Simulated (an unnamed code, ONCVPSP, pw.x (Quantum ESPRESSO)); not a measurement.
What a changed setting does to a pw.x run (bcc Ta)

Potential: optimised norm-conserving Vanderbilt (ONCV), ONCVPSP 4.0.1.1 (patched build), PBE; core [Xe] 4f14, reference 5d3.5 6s1.5; waves: 6s: rc 3.40 bohr, ncon 4, nbas 7, qcut 1.9 1/bohr, 1 projector; p scattering state at 0.06 Ha: rc 3.00 bohr, ncon 4, nbas 8, qcut 2.9 1/bohr, 1 projector; 5d: rc 3.28 bohr, ncon 3, nbas 8, qcut 4.8 1/bohr, 2 projectors, debl 1.7 Ha; local part: polynomial inside 2.70 bohr (lpopt 3, dvloc0 1 Ha); core correction: Teter function, fcfact 2, rcfact 1.2. In the p channel the program set the typed energies aside and used 0.050 Ha.

The reference run (k-mesh 14³, cutoffs 50/200 Ry, Fermi–Dirac 0.01 Ry, mixing_beta 0.4, conv_thr 1e-9, no spin) gives -0.78 GPa at 18.192 Å³/atom, where all-electron LAPW gives 1.22 GPa. This run, with its own iteration cap, changes tot_charge to 3, a wrong or extreme entry chosen on purpose.

```
&control
  calculation='scf', prefix='x', pseudo_dir='./', outdir='./tmp', tstress=.true., disk_io='none'
/
&system
  ibrav=0, nat=1, ntyp=1, ecutwfc=50, ecutrho=200, nbnd=9,
  occupations='smearing', smearing='fd', degauss=0.01, tot_charge=3
/
&electrons
  conv_thr=1e-09, mixing_beta=0.4, electron_maxstep=70
/
ATOMIC_SPECIES
Ta 1.0 Ta.UPF
CELL_PARAMETERS angstrom
  -1.65681297 1.65681297 1.65681297
  1.65681297 -1.65681297 1.65681297
  1.65681297 1.65681297 -1.65681297
ATOMIC_POSITIONS crystal
Ta 0.0000 0.0000 0.0000
K_POINTS automatic
14 14 14 0 0 0
```

```bash
pw.x < Ta.scf.in > Ta.scf.out
```

How does the run end?

It converges in 7 iterations; the free energy moves by -35.83 eV/atom and the pressure by -351.87 GPa. The cell is charged against a uniform background, so energy and pressure depend on the zero of the potential and are not those of the crystal.

```
Message from routine setup:
     using ibrav=0 with symmetry is DISCOURAGED, use correct ibrav instead
     lattice parameter (alat)  =       5.4229  a.u.
     unit-cell volume          =     122.7657 (a.u.)^3
     number of electrons       =         2.00
     number of Kohn-Sham states=            9
     kinetic-energy cutoff     =      50.0000  Ry
     charge density cutoff     =     200.0000  Ry
     scf convergence threshold =      1.0E-09
     Exchange-correlation= PBE
     number of k points=   104  Fermi-Dirac smearing, width (Ry)=  0.0100
     iteration #  1     ecut=    50.00 Ry     beta= 0.40
     total energy              =     -13.30000830 Ry
     estimated scf accuracy    <       0.01497505 Ry
     iteration #  2     ecut=    50.00 Ry     beta= 0.40
     total energy              =     -13.29954138 Ry
     estimated scf accuracy    <       0.00533809 Ry
     iteration #  3     ecut=    50.00 Ry     beta= 0.40
     total energy              =     -13.29960509 Ry
     estimated scf accuracy    <       0.00000351 Ry
     iteration #  4     ecut=    50.00 Ry     beta= 0.40
     total energy              =     -13.29960710 Ry
     estimated scf accuracy    <       0.00000204 Ry
     iteration #  5     ecut=    50.00 Ry     beta= 0.40
     total energy              =     -13.29960713 Ry
     estimated scf accuracy    <       0.00000010 Ry
     iteration #  6     ecut=    50.00 Ry     beta= 0.40
     total energy              =     -13.29960713 Ry
     estimated scf accuracy    <       0.00000004 Ry
     iteration #  7     ecut=    50.00 Ry     beta= 0.40
     the Fermi energy is    11.8158 ev
!    total energy              =     -13.29960714 Ry
     estimated scf accuracy    <          3.3E-11 Ry
     smearing contrib. (-TS)   =      -0.00313060 Ry
     The total energy is F=E-TS. E is the sum of the following terms:
     one-electron contribution =       2.84176384 Ry
     hartree contribution      =       0.00109645 Ry
     xc contribution           =      -1.60994026 Ry
     ewald contribution        =     -14.52939656 Ry
     convergence has been achieved in   7 iterations
          total   stress  (Ry/bohr**3)                   (kbar)     P=    -3526.51
     Message from routine punch:
     Nothing written, as per user request (disk_io='none')
```

The run took about 12 s on one core of a shared host (Neoverse-N1, 64 threads, 124 GiB, load 62).

The version of Quantum ESPRESSO was 7.5.
